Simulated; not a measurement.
An input:

```yaml
crystal:
  lattice:
    - [0.0, 3.2755265952, 3.2755265952]
    - [3.2755265952, 0.0, 3.2755265952]
    - [3.2755265952, 3.2755265952, 0.0]
  atoms:
    - { symbol: Hf, position: [0.125, 0.125, 0.125] }
    - { symbol: Hf, position: [0.875, 0.875, 0.875] }
hamiltonian:
  xc: pbe
  pseudopotentials:
    kind: paw_fr
    paw:
      Hf: "pseudopotentials/Hf.paw"
basis:
  ecutwfc: 420
  fft_grid_basis: typed
kpoints:
  mp_grid: { grid: [8, 8, 8], shift: [0, 0, 0] }
magnetization:
  noncollinear: true
  spin_orbit: true
scf:
  occupations: { method: fermi_dirac, width: 0.1 }
```

Output

```
Engine: dft, x86_64-unknown-linux-gnu
Pseudopotentials: kind: paw_fr
Pseudopotential: Hf, paw_fr, valence charge 26, recommended cutoff 420 eV (normal) 
Functional definition: PBE
  parameter kappa = 0.804
  parameter beta = 0.06672455060314922
  exchange = pbe_x(kappa = kappa, mu = beta*pi^2/3)
  correlation = pbe_c(beta = beta)
non-collinear run that drives no moment, with spin-orbit: no starting moment large enough to seed its density (crystal.atoms[].spin), no starting occupations that ask for one, no magnetisation constraint and no magnetic field, so the semilocal B_xc is pinned to zero
Crystal: 2 atoms, lattice volume = 70.287 Å³
Basis set: ecut = 420 eV, 1363 PW (Γ)
Bands: 64, of which v1, the nominal top of the filled ones, is band 52 counted from 1 (51 counted from 0)
Symmetry: 48 space group operations + 48 with time reversal
Magnetic group: BNS 227.129 (UNI 1631), of the structure as read, at distance tolerance 4.1e-5 Å
k-points: 29 of 512
Projection manifold: j_resolved (fully-relativistic pseudo-atomic orbitals)
Non-local potential: Hf, projectors of the file, l = 0: 3, l = 1: 4, l = 2: 4, l = 3: 6
PAW form: soft (Blöchl's): semilocal exchange-correlation on the pseudo side does not see the compensation charge
PAW one-centre angular grid: Hf, 590 points (default); XC on 64 Gauss nodes
Initial density: superposition of atomic densities (chi_scale 0.1, normalization cell)
Initial wavefunctions: pseudopotential atomic-orbital guess
Functional: x = pbe(κ = 0.804, μ = 0.2195149727645171), c = pbe(β = 0.06672455060314922)
SCF iter   1: F=—  HF=-31474.667386 eV  |F-HF|=—  |Δ(HF+E_count)|=         —  Δρ=1.56e-2  dr2=1.54e-1  dr2_m=0.00e0 (ungated)  ethr=3.10e-3  |M|=0.00e0 ∫|m|=0.00e0 μB  |m|>n=0.0e0 m-floor=0.0e0 τ_xc=0.0e0  β_m=0.30  ⟨swp⟩=5.8  Hψ=3675  notcnv=0
spin=Noncollinear: Kerker preconditioning applied to the charge; magnetization (m_x, m_y, m_z) channels mix plain (no charge-response kernel on spin).
SCF iter   2: F=—  HF=-31474.650197 eV  |F-HF|=—  |Δ(HF+E_count)|=   1.72e-2  Δρ=1.18e-2  dr2=8.77e-2  dr2_m=0.00e0 (ungated)  ethr=2.95e-4  |M|=0.00e0 ∫|m|=0.00e0 μB  |m|>n=0.0e0 m-floor=0.0e0 τ_xc=0.0e0  β_m=0.64  ⟨swp⟩=1.0  Hψ=1073  notcnv=0
SCF iter   3: F=—  HF=-31474.643200 eV  |F-HF|=—  |Δ(HF+E_count)|=   7.00e-3  Δρ=4.09e-3  dr2=9.97e-3  dr2_m=0.00e0 (ungated)  ethr=1.69e-4  |M|=0.00e0 ∫|m|=0.00e0 μB  |m|>n=0.0e0 m-floor=0.0e0 τ_xc=0.0e0  β_m=0.56  ⟨swp⟩=2.4  Hψ=1656  notcnv=0
SCF iter   4: F=—  HF=-31474.639247 eV  |F-HF|=—  |Δ(HF+E_count)|=   3.95e-3  Δρ=1.66e-3  dr2=1.96e-3  dr2_m=0.00e0 (ungated)  ethr=1.92e-5  |M|=0.00e0 ∫|m|=0.00e0 μB  |m|>n=0.0e0 m-floor=0.0e0 τ_xc=0.0e0  β_m=0.78  ⟨swp⟩=2.0  Hψ=1694  notcnv=0
SCF iter   5: F=—  HF=-31474.639407 eV  |F-HF|=—  |Δ(HF+E_count)|=   1.60e-4  Δρ=6.12e-4  dr2=2.62e-4  dr2_m=0.00e0 (ungated)  ethr=3.77e-6  |M|=0.00e0 ∫|m|=0.00e0 μB  |m|>n=0.0e0 m-floor=0.0e0 τ_xc=0.0e0  β_m=0.77  ⟨swp⟩=2.0  Hψ=1058  notcnv=0
SCF iter   6: F=—  HF=-31474.639444 eV  |F-HF|=—  |Δ(HF+E_count)|=   3.64e-5  Δρ=1.19e-4  dr2=1.43e-5  dr2_m=0.00e0 (ungated)  ethr=5.03e-7  |M|=0.00e0 ∫|m|=0.00e0 μB  |m|>n=0.0e0 m-floor=0.0e0 τ_xc=0.0e0  β_m=0.89  ⟨swp⟩=2.9  Hψ=1777  notcnv=0
SCF iter   7: F=—  HF=-31474.639454 eV  |F-HF|=—  |Δ(HF+E_count)|=   1.02e-5  Δρ=6.23e-5  dr2=6.00e-6  dr2_m=0.00e0 (ungated)  ethr=2.76e-8  |M|=0.00e0 ∫|m|=0.00e0 μB  |m|>n=0.0e0 m-floor=0.0e0 τ_xc=0.0e0  β_m=0.94  ⟨swp⟩=2.0  Hψ=1658  notcnv=0
SCF iter   8: F=—  HF=-31474.639453 eV  |F-HF|=—  |Δ(HF+E_count)|=   4.17e-7  Δρ=1.18e-5  dr2=1.40e-7  dr2_m=0.00e0 (ungated)  ethr=1.15e-8  |M|=0.00e0 ∫|m|=0.00e0 μB  |m|>n=0.0e0 m-floor=0.0e0 τ_xc=0.0e0  β_m=0.97  ⟨swp⟩=2.0  Hψ=1056  notcnv=0
SCF iter   9: F=-31474.639453 eV  HF=-31474.639453 eV  |F-HF|=7.17e-9  |Δ(HF+E_count)|=   1.11e-7  Δρ=3.09e-6  dr2=6.05e-9  dr2_m=0.00e0 (ungated)  ethr=1.92e-10  |M|=0.00e0 ∫|m|=0.00e0 μB  |m|>n=0.0e0 m-floor=0.0e0 τ_xc=0.0e0  ⟨swp⟩=3.0  Hψ=2227  notcnv=0
SCF 1 converged in 9 iterations: F = -31474.639453 eV  dr2 = 6.05e-9
SCF converged after 9 iterations
Magnetization: |M| = 0.0000 μB,  M = (+0.0000, +0.0000, +0.0000) μB
Absolute magnetization: 0.0000 μB (∫|m|)
  site 0: m = (+0.0000, +0.0000, +0.0000) μB, |m| = 0.0000 μB  (R = 1.17 Å)
  site 1: m = (+0.0000, +0.0000, +0.0000) μB, |m| = 0.0000 μB  (R = 1.17 Å)
Free energy (F): -31474.639453 eV
Harris-Foulkes:  -31474.639453 eV  (|F-HF|=7.17e-9)
Internal energy: -31474.469649 eV  (E = F + TS)
E sigma→0 (E₀):  -31474.554551 eV
Entropy (-TS):   -0.169804 eV (-84.902 meV/atom)
Fermi energy:    11.072066 eV
--- Per-component energies (eV) ---
  E_band       = -386.041499
  E_kinetic    = 851.371553
  E_local      = -13621.537947  (includes V_loc(G=0)·N_el)
  E_nonlocal   = -2490.607347
  E_hartree    = 6282.061202
  E_xc         = -597.405290
  E_vxc        = -529.006991  (∫ρ·V_xc dr)
  E_paw        = -13894.149383  (= ΣΔE_a)
  E_vpaw       = 2839.611680  (= ΣTr[D̂ρ^β])
  E_aug_tail   = -0.000002  (compensation charges beyond the density's cutoff)
  E_ewald      = -8004.202435
  E_smearing   = -0.169804  (= −TS)
  E_closure    = -0.000000  (closes the sum)
  Σ components = -31474.639453   (vs F -31474.639453, Δ=0.00e0)
```

Command:

```sh
dft run input.yaml --threads 1 --pin off --max-ram 3584MiB --backend cpu --events-out ev --progress --plain --runs-dir out
```

On 1 thread of Intel(R) Xeon(R) Platinum 8259CL CPU @ 2.50GHz (Skylake/Cascade Lake) (shared host) this took about 25 s of wall time and 23 s of CPU time.
